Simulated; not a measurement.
# Ga2SbP: how the settings move a single-point run

Aim: see which settings change the result for Ga2SbP, by how much, and at what cost. The cell is built on a prototype (ordering on zincblende) and needn't be the phase found in nature.

Method: reference: DFT, PBE, plane waves, PAW.

3 further runs of the same task are left out: 2 for a known fault of the program, 1 that didn't finish.

### 1 Starting point

It takes space group R3m (No. 160, trigonal). The conventional cell has a = 4.100 Å, b = 4.100 Å, c = 20.136 Å, α = 90.00°, β = 90.00°, γ = 120.00°. Around P (site symmetry 3m) lie 4 Ga at 2.36 to 2.47 Å. Sb (site symmetry 3m) is surrounded by 4 Ga at 2.57 to 2.65 Å. Ga (site symmetry 3m) has 3 P at 2.47 Å and 1 Sb at 2.65 Å as nearest neighbours. Ga (site symmetry 3m) is surrounded by 1 P at 2.36 Å and 3 Sb at 2.57 Å.

As a file:

```
P Sb Ga
1.0
     2.05021    1.18369    6.71188
    -2.05021    1.18369    6.71188
     0.00000   -2.36738    6.71188
P Sb Ga
1 1 2
Direct
  0.00031 0.00031 0.00031
  0.50041 0.50041 0.50041
  0.63198 0.63198 0.63198
  0.11730 0.11730 0.11730
```

### 2 The reference run

File input.yaml:

```yaml
crystal:
  lattice:
    - [2.0502117293, 1.1836902938, 6.7118848941]
    - [-2.0502117293, 1.1836902938, 6.7118848941]
    - [0.0, -2.3673805876, 6.7118848941]
  atoms:
    - { symbol: P, position: [0.0003103518, 0.0003103518, 0.0003103518] }
    - { symbol: Sb, position: [0.5004053679, 0.5004053679, 0.5004053679] }
    - { symbol: Ga, position: [0.6319830142, 0.6319830142, 0.6319830142] }
    - { symbol: Ga, position: [0.1173012661, 0.1173012661, 0.1173012661] }
kpoints:
  mp_grid: { grid: [6, 6, 6] }
hamiltonian:
  xc: pbe
scf:
  occupations: { method: fermi_dirac, width: 0.02 }
  n_extra_bands: 5
output:
  forces: true
  stress: true
  eigenvalues: true
  write_density: true
  write_potential: true
  elf: true
  volumetric_format: npy
```

Command:

```console
dft run input.yaml --threads 4 --pin off --max-ram 3686MiB --backend cpu --events-out ev --progress --plain --runs-dir out
```

### 3 Changed: ecutwfc 200

input.yaml, as its differences from that of step 2:

```diff
@@ -21,5 +21,3 @@
   eigenvalues: true
-  write_density: true
-  write_potential: true
-  elf: true
-  volumetric_format: npy
+basis:
+  ecutwfc: 200
```

### 4 Changing settings: ecutwfc 750

input.yaml, as its differences from that of step 2:

```diff
@@ -21,5 +21,3 @@
   eigenvalues: true
-  write_density: true
-  write_potential: true
-  elf: true
-  volumetric_format: npy
+basis:
+  ecutwfc: 750
```

### 5 Changing settings: occupations.width 0.2

input.yaml, as its differences from that of step 2:

```diff
@@ -15,3 +15,3 @@
 scf:
-  occupations: { method: fermi_dirac, width: 0.02 }
+  occupations: { method: fermi_dirac, width: 0.2 }
   n_extra_bands: 5
@@ -21,5 +21 @@
   eigenvalues: true
-  write_density: true
-  write_potential: true
-  elf: true
-  volumetric_format: npy
```

### 6 Changed: xc lda

input.yaml, as its differences from that of step 2:

```diff
@@ -13,3 +13,3 @@
 hamiltonian:
-  xc: pbe
+  xc: lda
 scf:
@@ -21,5 +21 @@
   eigenvalues: true
-  write_density: true
-  write_potential: true
-  elf: true
-  volumetric_format: npy
```

### 7 Variant: xc pbesol

input.yaml, as its differences from that of step 2:

```diff
@@ -13,3 +13,3 @@
 hamiltonian:
-  xc: pbe
+  xc: pbesol
 scf:
@@ -21,5 +21 @@
   eigenvalues: true
-  write_density: true
-  write_potential: true
-  elf: true
-  volumetric_format: npy
```

What does the calculation give? Wanted: for each run, ending; energy change; pressure; gap; force.

The runs gave:

```
                     run     ending        energy change  pressure (GPa)  gap (eV)  force (eV/Å)  cycles   time
               reference  converged                    0             2.2      0.00          0.09       7  3.5 s
          1: ecutwfc 200  converged        +6.84 eV/atom             4.0      0.00          0.53       8  1.4 s
          2: ecutwfc 750  converged        -1.3 meV/atom             2.2      0.00          0.09       7  5.5 s
3: occupations.width 0.2  converged  +0.8 meV/atom (σ→0)             2.3      0.00          0.16       9    3 s
               4: xc lda  converged       not comparable            -2.3      0.00          0.06       7  2.9 s
            5: xc pbesol  converged       not comparable            -0.5      0.00          0.08       7  2.8 s
```

Times don't compare one to one where runs were asked for different outputs or read a saved state (see the inputs); cycles may leave out searches for a lower state.

Residual by cycle in the longest SCF loop of each run; runs are numbered as in the table. The quantity is the density residual dr2, in eV.

```
cycle  reference    run 1    run 2    run 3    run 4    run 5
    1     0.0142     1.66   0.0143  0.00791   0.0515   0.0418
    2    0.00141     3.29  0.00135  0.00263  0.00679  0.00499
    3     2.6e-4   0.0758   2.8e-4   7.0e-4  0.00152   4.9e-4
    4     7.2e-5   0.0825   7.6e-5   1.5e-4   4.3e-4   1.4e-4
    5     8.4e-6  0.00619   9.3e-6   4.3e-5   1.4e-5   1.9e-5
    6     6.5e-7   6.3e-5   6.9e-7   3.7e-6   7.1e-7   1.8e-6
    7     5.8e-8   1.9e-6   4.9e-8   5.1e-7   4.3e-8   8.5e-8
    8          -   4.4e-8        -   1.7e-7        -        -
    9          -        -        -   2.9e-8        -        -
```

What this shows: Semilocal functionals close small gaps, so the missing gap need not be the real solid's. Run 1 ran under the cutoff that the potentials recommend, as the log warns, so basis error is mixed into its values, and swamps them where the cutoff is far short. Of the variants the dearest is «ecutwfc 750» (5.5 s), the cheapest «ecutwfc 200» (1.4 s), on a shared host.

Timing: 6 timed runs behind this (inputs of 4 atoms) took 1.4 to 5.5 s of wall time each (median 3 s), on 4 threads (processor not recorded). For example: PBE single point, 3.5 s. The program was a development build.
